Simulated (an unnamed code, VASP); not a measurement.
# Cu (Cu strained to the junction's net) in two plane-wave programs

Wanted: the spread between two codes on one cell, functional and k mesh. The structure shown is the end of the unnamed-code relaxation below.

Program: the unnamed code. Level of theory: plane waves, with VASP 6.6.1 beside it; PBE. Results are calculated unless marked as measured.

## Step 1: The starting structure

It takes space group I4/mmm (No. 139, tetragonal). The conventional cell has a = 2.546 Å, b = 2.546 Å, c = 3.663 Å, α = 90.00°, β = 90.00°, γ = 90.00°. Cu has 12 Cu at 2.55 to 2.57 Å nearest.

## Step 2: unnamed code: relaxation, PBE

The unnamed code runs on its default PAW (the set named soft_2) files.

This run makes the geometry at which the two programs are then compared.

Input file input.yaml:

```yaml
crystal:
  lattice:
    - [2.546, 0.0, 0.0]
    - [0.0, 2.546, 0.0]
    - [0.0, 0.0, 3.6505885891]
  atoms:
    - { symbol: Cu, position: [0.0, 0.0, 0.0] }
    - { symbol: Cu, position: [0.5, 0.5, 0.5] }
kpoints:
  mp_grid: { grid: [14, 14, 9] }
scf:
  occupations: { method: fermi_dirac, width: 0.1 }
  max_iter: 150
hamiltonian:
  xc: pbe
relax:
  f_tol: 0.01
  max_steps: 40
  cell: { fix: [a, b, angles] }
```

Run with:

```bash
dft run input.yaml --threads 4 --pin off --max-ram 16384MiB --backend cpu --events-out ev --progress --plain --runs-dir out
```

Numbers of over 12 decimals in the logs are rounded to 6 here.

Log:

```text
Engine: dft, x86_64-unknown-linux-gnu
Pseudopotentials: kind: paw
Pseudopotential: Cu, paw, valence charge 19, recommended cutoff 420 eV (normal), Cu.paw
Functional definition: PBE
  parameter kappa = 0.804
  parameter beta = 0.066725
  exchange = pbe_x(kappa = kappa, mu = beta*pi^2/3)
  correlation = pbe_c(beta = beta)
Crystal: 2 atoms, lattice volume = 23.664 Å³
Basis set: ecut = 420 eV, 481 PW (Γ), exchange–correlation on 36×36×50 points (8 copies of the dense FFT grid, shifted against one another)
Bands: 23, of which v1, the nominal top of the filled ones, is band 19 counted from 1 (18 counted from 0)
Symmetry: 32 space group operations
Space group: I4/mmm (ITA 139), of the structure as read, at distance tolerance 2.9e-5 Å
k-points: 180 of 1764
Non-local potential: Cu, projectors of the file, l = 0: 3, l = 1: 2, l = 2: 3, l = 3: 1
PAW form: soft (Blöchl's): semilocal exchange-correlation on the pseudo side does not see the compensation charge
PAW one-centre angular grid: Cu, 590 points (default); XC on 64 Gauss nodes
Initial density: superposition of atomic densities (neutral atoms: chi_scale 0, normalization atom), corrected by the library's trained network
Initial wavefunctions: pseudopotential atomic-orbital guess
Functional: x = pbe(κ = 0.804, μ = 0.219515), c = pbe(β = 0.066725)
SCF iter   1: F=—  HF=-13250.357347 eV  |F-HF|=—  |Δ(HF+E_count)|=         —  Δρ=7.48e-4  dr2=3.17e-5  ethr=1.77e-3  ⟨swp⟩=4.9  Hψ=15047  notcnv=0
preconditioner: auto → none  [metal: Δε(μ)=0.102 eV  Ē_g=10.718 eV  σ=0.100 eV  W_gap=0.25  n_scr=6 (ndim 8)  ℏωp=35.8 eV  f_vac=0.000  D(μ)=0.59/eV (n_scr^D=2)  sad-step TF]
SCF iter   2: F=—  HF=-13250.357685 eV  |F-HF|=—  |Δ(HF+E_count)|=   3.37e-4  Δρ=5.26e-4  dr2=2.62e-5  ethr=8.33e-8  ⟨swp⟩=3.1  Hψ=11140  notcnv=0
SCF iter   3: F=—  HF=-13250.357712 eV  |F-HF|=—  |Δ(HF+E_count)|=   2.72e-5  Δρ=1.99e-4  dr2=2.79e-6  ethr=6.89e-8  ⟨swp⟩=2.0  Hψ=6114  notcnv=0
iter 4 did not close the SCF: its close was put off for the readings that it lacked (scf_convergence_deferred on its scf_iter line)
SCF iter   4: F=-13250.357716 eV  HF=-13250.357715 eV  |F-HF|=8.79e-8  |Δ(HF+E_count)|=   3.73e-6  Δρ=2.76e-5  dr2=4.57e-8  ethr=7.33e-9  ⟨swp⟩=2.0  Hψ=6158  notcnv=0
iter 5 did not close the SCF: its close was put off for the readings that it lacked (scf_convergence_deferred on its scf_iter line)
SCF iter   5: F=-13250.357716 eV  HF=-13250.357716 eV  |F-HF|=1.84e-9  |Δ(HF+E_count)|=   1.08e-7  Δρ=3.70e-6  dr2=5.77e-10  ethr=1.20e-10  ⟨swp⟩=2.0  Hψ=6172  notcnv=0
SCF iter   6: F=-13250.357716 eV  HF=-13250.357716 eV  |F-HF|=1.82e-12  |Δ(HF+E_count)|=  6.22e-10  Δρ=4.76e-7  dr2=1.38e-11  ethr=1.52e-12  ⟨swp⟩=1.5  Hψ=13347  notcnv=0
SCF 1 converged in 6 iterations: F = -13250.357716 eV  dr2 = 1.38e-11
  greatest PAW one-centre occupation: 1.000 electrons in one spin orbital (limit 2), on the Cu atom at site 1 (counted from 0), in its partial waves of l = 0
relax step   1: F+E_penalty+E_count = -13250.35771557 eV  Δ(F+E_penalty+E_count) = +0.000e0 eV  max|allowed force component| = 1.088e-29 eV/Å  Δτ_max = 0.0000 Å  P = +1.525 GPa  Ω = 23.664 Å³  fix = [a, b, alpha, beta, gamma]  reactions: a +1.962, b +1.962 GPa  (6 SCF iters, dr2 threshold 1.00e-7 eV, accepted)
[...]
relax step   2: F+E_penalty+E_count = -13250.35779343 eV  Δ(F+E_penalty+E_count) = -7.786e-5 eV  max|allowed force component| = 3.969e-30 eV/Å  Δτ_max = 0.0000 Å  P = +1.333 GPa  Ω = 23.695 Å³  energy of the carried Pulay correction = -2.435e-5 eV  fix = [a, b, alpha, beta, gamma]  reactions: a +1.798, b +1.798 GPa  (6 SCF iters, dr2 threshold 2.00e-7 eV, accepted)
[...]
relax step   3: F+E_penalty+E_count = -13250.35781847 eV  Δ(F+E_penalty+E_count) = -2.505e-5 eV  max|allowed force component| = 6.570e-30 eV/Å  Δτ_max = 0.0000 Å  P = +1.022 GPa  Ω = 23.746 Å³  energy of the carried Pulay correction = -6.429e-5 eV  fix = [a, b, alpha, beta, gamma]  reactions: a +1.531, b +1.531 GPa  (6 SCF iters, dr2 threshold 2.00e-7 eV, accepted)
[...]
relax step   4: F+E_penalty+E_count = -13250.35788580 eV  Δ(F+E_penalty+E_count) = -6.733e-5 eV  max|allowed force component| = 3.155e-30 eV/Å  Δτ_max = 0.0000 Å  P = +1.017 GPa  Ω = 23.746 Å³  fix = [a, b, alpha, beta, gamma]  reactions: a +1.527, b +1.527 GPa  stress off target by 2.99e-3 GPa on what of the cell is left free  SCF on the basis re-selected at this cell (its energy is not comparable with the rows above)  (8 SCF iters)
basis re-selected at this cell: Δ(F+E_penalty+E_count) = -6.733e-5 eV, ΔP = -0.005 GPa vs the last step (what re-selecting the basis moved, of the pressure what is left beyond the Pulay correction that the steps carried, after the strain that the cell walked since its last selection, with what the two solves' SCF thresholds leave and, on support functions, any second-order correction that the steps lacked; it is no m [...]
SCF converged after 8 iterations
Free energy (F): -13250.357886 eV
Harris-Foulkes:  -13250.357886 eV  (|F-HF|=1.82e-12)
Internal energy: -13250.337987 eV  (E = F + TS)
E sigma→0 (E₀):  -13250.347936 eV
Entropy (-TS):   -0.019899 eV (-9.949 meV/atom)
Fermi energy:    16.651457 eV
--- Per-component energies (eV) ---
  E_band       = -722.526654
  E_kinetic    = 599.755828
  E_local      = -8119.991754  (includes V_loc(G=0)·N_el)
  E_nonlocal   = 779.558238
  E_hartree    = 3576.394999
  E_xc         = -179.096209
  E_vxc        = -231.119303  (∫ρ·V_xc dr)
  E_paw        = -3325.670319  (= ΣΔE_a)
  E_vpaw       = -903.520197  (= ΣTr[D̂ρ^β])
  E_aug_tail   = 0.000536  (compensation charges beyond the density's cutoff)
  E_ewald      = -6581.289306
  E_smearing   = -0.019899  (= −TS)
  E_closure    = -0.000000  (closes the sum)
  Σ components = -13250.357886   (vs F -13250.357886, Δ=0.00e0)
--- Forces (eV/Å), atoms counted from 1 ---
  atom   1  Cu     0.00000000     0.00000000     0.00000000
  atom   2  Cu     0.00000000     0.00000000    -0.00000000
  max |Σ_I F_I| component: 2.31e-29 eV/Å
--- Stress (GPa, compression-positive) ---
        1.527237       0.000000       0.000000
       -0.000000       1.527237       0.000000
        0.000000       0.000000      -0.002991
  P = ⅓ Tr σ = 1.0172 GPa (10.172 kbar)
--- Relaxed structure (3 steps of the walk, 3 accepted, 1 SCFs on fresh bases) ---
  F+E_penalty+E_count = -13250.35788580 eV   max|allowed force component| = 3.155e-30 eV/Å   (the final SCF, on the basis selected at the relaxed cell)
  cell:  # Å, volume = 23.7458 Å³
    - [2.546, 0, 0.0]
    - [0, 2.546, 0.0]
    - [0.0, 0.0, 3.663275]
  atoms:
    - { symbol: Cu, position: [0.0, 0.0, 0.0] }
    - { symbol: Cu, position: [0.5, 0.5, 0.500000] }
```

Wall time 5 s (4 threads of AMD EPYC 7R13 (Zen 3), shared host); peak memory 0.44 GiB.

## Step 3: VASP: single point, PBE

The same cell, functional, mesh and smearing now go to VASP, with its own data sets.

Lines of VASP's logs that name or quote its potential files are left out.

Input file INCAR:

```
SYSTEM = Cu
PREC = Accurate
ENCUT = 600
EDIFF = 1E-06
NELM = 120
ISMEAR = -1
SIGMA = 0.1
LREAL = .FALSE.
ALGO = Normal
GGA = PE
NBANDS = 17
LASPH = .TRUE.
LORBIT = 11
LWAVE = .FALSE.
LCHARG = .FALSE.
ISIF = 2
GGA_COMPAT = .FALSE.
KPAR = 2
```

Input file POSCAR:

```
Cu
1.0
    2.5460000000      0.0000000000      0.0000000000
    0.0000000000      2.5460000000      0.0000000000
    0.0000000000      0.0000000000      3.6632746349
Cu
2
Direct
    0.0000000000      0.0000000000      0.0000000000
    0.5000000000      0.5000000000      0.5000000000
```

Input file KPOINTS:

```
Automatic mesh
0
Gamma
14 14 9
0 0 0
```

The projector-augmented-wave data sets are Cu (PBE family, release 64).

Run with:

```bash
mpirun -np 2 vasp_std
```

Log:

```text
[banner, memory and clock lines left out]
running    2 mpi-ranks, on    1 nodes
 distrk:  each k-point on    1 cores,    2 groups
 distr:  one band on    1 cores,    1 groups

 POSCAR found type information on POSCAR Cu
 POSCAR found :  1 types and       2 ions
 LDA part: xc-table for (Slater+PW92), standard interpolation
 POSCAR, INCAR and KPOINTS ok, starting setup
 FFT: planning ... GRIDC
 FFT: planning ... GRID_SOFT
 FFT: planning ... GRID
 WAVECAR not read
 entering main loop
       N       E                     dE             d eps       ncg     rms          rms(c)
DAV:   1     0.126490169005E+03    0.12649E+03   -0.11766E+04  6624   0.257E+03
DAV:   2    -0.338361642769E+01   -0.12987E+03   -0.12384E+03  6123   0.308E+02
DAV:   3    -0.921060832443E+01   -0.58270E+01   -0.56163E+01  7101   0.919E+01
DAV:   4    -0.926856291965E+01   -0.57955E-01   -0.57915E-01  7481   0.947E+00
DAV:   5    -0.926934777494E+01   -0.78486E-03   -0.78483E-03  7910   0.930E-01    0.109E+01
DAV:   6    -0.820889450067E+01    0.10605E+01   -0.12509E+01  6461   0.103E+02    0.557E+00
DAV:   7    -0.748766208310E+01    0.72123E+00   -0.24002E+00  6576   0.427E+01    0.753E-01
DAV:   8    -0.746843379292E+01    0.19228E-01   -0.19232E-02  8150   0.201E+00    0.495E-01
DAV:   9    -0.746410240011E+01    0.43314E-02   -0.79978E-03  7082   0.261E+00    0.240E-02
DAV:  10    -0.746413490093E+01   -0.32501E-04   -0.19585E-04  7458   0.172E-01    0.638E-03
DAV:  11    -0.746413551849E+01   -0.61756E-06   -0.27465E-06  7347   0.229E-02
   1 F= -.74641355E+01 E0= -.74542800E+01  d E =-.197111E-01
```

Hardware: 2 MPI ranks of Intel Xeon Platinum 8488C (Sapphire Rapids), shared host.

Parts of OUTCAR (step 3):

```text
ion  position               nearest neighbor table
   1  0.000  0.000  0.000-   2 2.57   2 2.57   2 2.57   2 2.57   2 2.57   2 2.57   2 2.57   2 2.57

  LATTYP: Found a simple tetragonal cell.
 ALAT       =     2.5460000000
 C/A-ratio  =     1.4388352847

 Subroutine GETGRP returns: Found 16 space group operations
 (whereof 16 operations were pure point group operations)

The static configuration has the point symmetry D_4h.

 Found    180 irreducible k-points:

   k-points           NKPTS =    180   k-points in BZ     NKDIM =    180   number of bands    NBANDS=     17

   dimension x,y,z NGX =    20 NGY =   20 NGZ =   30
   dimension x,y,z NGXF=    40 NGYF=   40 NGZF=   60

   ENCUT  =  600.0 eV  44.10 Ry    6.64 a.u.   5.08  5.08  7.32*2*pi/ulx,y,z

   NELECT =      22.0000    total number of electrons

 k-points in reciprocal lattice and weights: Automatic mesh
   0.00000000  0.00000000  0.00000000       0.001
   0.07142857  0.00000000  0.00000000       0.002
   0.14285714  0.00000000  0.00000000       0.002
   0.21428571  0.00000000  0.00000000       0.002
   0.28571429  0.00000000  0.00000000       0.002
   0.35714286  0.00000000  0.00000000       0.002
   0.42857143  0.00000000  0.00000000       0.002
   0.50000000  0.00000000  0.00000000       0.001
   0.07142857  0.07142857  0.00000000       0.002
[...]
0.50000000  0.42857143  0.44444444       0.005
   0.50000000  0.50000000  0.44444444       0.001

 average (electrostatic) potential at core
       1 -63.7578       2 -63.7578

 E-fermi :   7.5084

 k-point     1 :       0.0000    0.0000    0.0000
  band No.  band energies     occupation
    ...
      7       5.2773      2.00000
      8       5.3626      2.00000
      9       5.8698      2.00000
     10       6.0212      2.00000
     11       6.0212      2.00000
     12       8.7809      0.00001
     13      14.2959      0.00000
     14      20.8340      0.00000
     15      20.8340      0.00000
     16      25.2686      0.00000
    ...

 k-point     2 :       0.0714    0.0000    0.0000
  band No.  band energies     occupation
    ...
      7       5.2816      2.00000
      8       5.3402      2.00000
      9       5.8121      2.00000
     10       5.8277      2.00000
     11       6.0056      2.00000
     12       9.1180      0.00000
     13      14.3412      0.00000
     14      19.4848      0.00000
     15      21.0131      0.00000
     16      25.9302      0.00000
    ...

 k-point     3 :       0.1429    0.0000    0.0000
  band No.  band energies     occupation
    ...
      7       5.2784      2.00000
      8       5.3055      2.00000
      9       5.3737      2.00000
     10       5.7114      2.00000
     11       5.9591      2.00000
     12       9.9403      0.00000
     13      14.4801      0.00000
     14      17.0913      0.00000
     15      21.5395      0.00000
     16      26.4528      0.00000
    ...

  Total        0.3482228      0.3482228      0.1225685      0.0000000      0.0000000     -0.0000000
  in kB       23.4953309     23.4953309      8.2699541      0.0000000      0.0000000     -0.0000000
  external PRESSURE =      18.4202053 kB  Pullay stress =       0.0000000 kB

  energy-cutoff  :      600.00
  volume of cell :       23.75
      direct lattice vectors                 reciprocal lattice vectors
     2.546000000  0.000000000  0.000000000     0.392772977  0.000000000  0.000000000
     0.000000000  2.546000000  0.000000000     0.000000000  0.392772977  0.000000000
     0.000000000  0.000000000  3.663274635     0.000000000  0.000000000  0.272979806

 POSITION                                       TOTAL-FORCE (eV/Angst)
 -----------------------------------------------------------------------------------
      0.00000      0.00000      0.00000         0.000000      0.000000      0.000000
      1.27300      1.27300      1.83164        -0.000000     -0.000000     -0.000000
 -----------------------------------------------------------------------------------
    total drift:                               -0.000000      0.000000      0.000000

  FREE ENERGIE OF THE ION-ELECTRON SYSTEM (eV)
  ---------------------------------------------------
  free  energy   TOTEN  =        -7.4641355185 eV

  energy  without entropy=       -7.4444244284  energy(sigma->0) =       -7.45427997

 total charge
# of ion       s       p       d       tot
------------------------------------------
    1        0.446   0.379   9.172   9.996
    2        0.446   0.379   9.172   9.996
--------------------------------------------------
tot          0.892   0.757  18.344  19.993

[... 3 further parts left out ...]
```

The run ends at a pressure of 1.84 GPa.

## Step 4: Differences

Known differences besides the potentials themselves: the data sets hold 38 valence electrons in the unnamed code (on its default PAW (the set named soft_2) files) and 22 in VASP; the cutoff is 420 eV in the unnamed code and 600 eV in VASP; the unnamed code's pressure holds a Pulay correction, VASP's none. Total energies have different zeros and are not compared.

Both answers:

| quantity | unnamed code | VASP | difference |
| --- | --- | --- | --- |
| pressure (GPa) | 1.02 | 1.84 | -0.82 |

## Step 5: Summary of results

| Property | Result |
| --- | --- |
| difference in pressure (single point, PBE) | -0.82 GPa |

**Reading.** The difference in pressure is -0.82 GPa (single point, PBE), within the 1 GPa picked in this series as the mark of a large difference. The data sets hold unlike numbers of valence electrons (38 in the unnamed code and 22 in VASP), so part of the differences may come from the potentials. How closely two codes agree says nothing of how well the functional describes the real material.

[Lines on the potential files, build, host, timing and source positions are cut from VASP's logs without a mark.]

[Logs are printed without paths, hosts, clocks, repeated set-up lines and the standing remarks that a program may print on its own settings, such as how far it seeks lower states.]

[Hosts, paths, dates, database ids (printed as entryN), source tags and the programs' standing remarks are cut or masked in the printed files.]

[VASP runs that did not converge can be left out without a line of their own.]
